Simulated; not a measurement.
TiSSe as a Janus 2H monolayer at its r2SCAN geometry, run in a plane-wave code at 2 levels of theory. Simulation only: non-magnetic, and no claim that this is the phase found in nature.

The PBE+SOC input:
```yaml
crystal:
  lattice:
    - [3.4223481743, 0.0, 0.0]
    - [-1.7111740871, 2.9638404595, 0.0]
    - [0.0, 0.0, 30.7862654008]
  atoms:
    - { symbol: Ti, position: [0.3333333333, 0.6666666667, 0.2951734809] }
    - { symbol: S, position: [0.6666666667, 0.3333333333, 0.3410716802] }
    - { symbol: Se, position: [0.6666666667, 0.3333333333, 0.2407693013] }
  periodic: [true, true, false]
kpoints:
  mp_grid: { grid: [12, 12, 1] }
  band_path:
    path:
      - [0.0, 0.0, 0.0]
      - [0.5, 0.0, 0.0]
      - [0.3333333333, 0.3333333333, 0.0]
      - [0.0, 0.40625, 0.0]
      - [0.45, 0.0, 0.0]
    npoints: 1
hamiltonian:
  xc: pbe
scf:
  occupations: { method: fermi_dirac, width: 0.02 }
  n_extra_bands: 8
magnetization:
  noncollinear: true
  spin_orbit: true
output:
  forces: true
  stress: true
  eigenvalues: true
```

Main results, then, where recorded, the levels near the gap in eV from the Fermi energy (columns number the bands from 0), one row a point of the path (Γ, M, K, Γ–M (0.81), Γ–M (0.90)):
```
Crystal: 3 atoms, lattice volume = 312.274 Å³
Symmetry: 6 space group operations + 6 with time reversal
Magnetic group: BNS 156.50 (UNI 1280)
```
```
Basis set: ecut = 420 eV, 6103 PW (Γ)
Bands: 42, of which v1, the nominal top of the filled ones, is band 34 counted from 1 (33 counted from 0)
k-points: 19 of 144 (time reversal used)
Free energy (F): -8874.318458 eV
Fermi energy:    -6.017292 eV
--- Forces (eV/Å), atoms counted from 1 ---
  atom   1  Ti      0.00000      0.00000      0.20046
  atom   2  S       0.00000      0.00000      0.09642
  atom   3  Se      0.00000      0.00000    -0.29686
--- 2D stress c σ (N/m, compression-positive) ---
        0.163865       0.000000       0.000000
        0.000000       0.163865       0.000000
        0.000000       0.000000       0.000000
  P = ½ c Tr σ = 0.1639 N/m
```
```tsv
band_26	band_27	band_28	band_29	band_30	band_31	band_32	band_33	band_34	band_35	band_36	band_37	band_38	band_39
-1.794	-1.794	-0.950	-0.950	-0.390	-0.390	-0.273	-0.273	1.379	1.379	2.749	2.749	2.852	2.852
-3.085	-3.085	-2.109	-2.109	-0.823	-0.823	-0.636	-0.636	0.330	0.330	2.070	2.070	2.378	2.378
-3.455	-3.312	-2.921	-2.898	-2.457	-2.325	-0.858	-0.855	0.824	0.879	1.775	1.783	2.896	2.931
-3.176	-3.161	-2.051	-2.050	-0.835	-0.819	-0.654	-0.650	0.305	0.307	2.110	2.111	2.402	2.406
-3.112	-3.107	-2.092	-2.092	-0.828	-0.820	-0.643	-0.640	0.318	0.318	2.081	2.081	2.387	2.390
```

The PBE+SOC gap is indirect, 0.58 eV (Γ to Γ–M (0.81 of the way from Γ)), below the direct gap of 0.95 eV at Γ–M (0.83 of the way from Γ).

Problem. In the first input these blocks are replaced (the band path and keys that only write files left aside):
```yaml
kpoints:
  mp_grid: { grid: [6, 6, 1] }
hamiltonian:
  xc: r2scanh
scf:
  occupations: { method: fixed }
  n_extra_bands: 4
```
(magnetization left out)
What comes out?

Solution.
```
Basis set: ecut = 500 eV, 7973 PW (Γ)
Bands: 21, of which v1, the nominal top of the filled ones, is band 17 counted from 1 (16 counted from 0)
k-points: 7 of 36 (time reversal used)
Exchange kernel: α = 0.1000, full range, Wigner–Seitz truncation, v(0) = 16855.1333 eV·Å³, q-mesh 6×6×1
hybrid outer 1: dexx = +1.638e-3 eV, tail = 2.58e-6 eV
hybrid outer 2: dexx = +7.504e-8 eV, tail = 1.45e-9 eV, Δε = 6.88e-4 eV, ΔF = 2.90e-3 eV/Å
Free energy (F): -8891.098099 eV
Fermi energy:    -7.025542 eV
--- Forces (eV/Å), atoms counted from 1 ---
  atom   1  Ti      0.00000      0.00000    -0.10157
  atom   2  S       0.00000      0.00000    -0.08936
  atom   3  Se      0.00000      0.00000      0.19089
--- 2D stress c σ (N/m, compression-positive) ---
       -0.256332       0.000000       0.000000
        0.000000      -0.256332       0.000000
        0.000000       0.000000       0.000000
  P = ½ c Tr σ = -0.2563 N/m
```
```tsv
band_13	band_14	band_15	band_16	band_17	band_18	band_19
-1.579	-0.626	0.000	0.000	2.783	3.902	3.902
-2.957	-1.988	-0.489	-0.406	1.529	3.367	3.838
-3.245	-2.783	-2.211	-0.613	2.059	3.245	4.261
-3.050	-1.921	-0.477	-0.425	1.517	3.399	3.839
-2.984	-1.968	-0.486	-0.412	1.521	3.375	3.842
```
r2SCANh gives an indirect gap of 1.52 eV, from Γ to Γ–M (0.81 of the way from Γ); the least direct gap is 1.93 eV at Γ–M (0.90 of the way from Γ). The mean stress, -0.3 N/m, is small, and the program warns that its thresholds are loose for a hybrid's stress.

Small level splittings and stresses of the hybrids carry the error of their coarser meshes.

Totals of different functionals, or with and without spin-orbit coupling, can't be compared.

Only the levels marked +SOC include spin-orbit coupling.

The meshes of the hybrids are coarse, so their gaps aren't converged to the digits shown.

Time and hardware: 5 timed runs behind this (inputs of 3 atoms) took 6.6 s to 3.7 min of wall time each (median 30 s), on 4 threads of Arm Neoverse V1. Of these: PBE band structure, 6.6 s; PBE relaxation, 30 s; r2SCAN relaxation, 53 s; r2SCANh single point, 3.7 min. Launch command: `dft run input.yaml --threads 4 --pin off --max-ram 5529MiB --backend cpu --events-out ev --progress --plain --runs-dir out`. The times give a sense of scale, and aren't a controlled comparison. The hosts were shared, and the program was a development build.
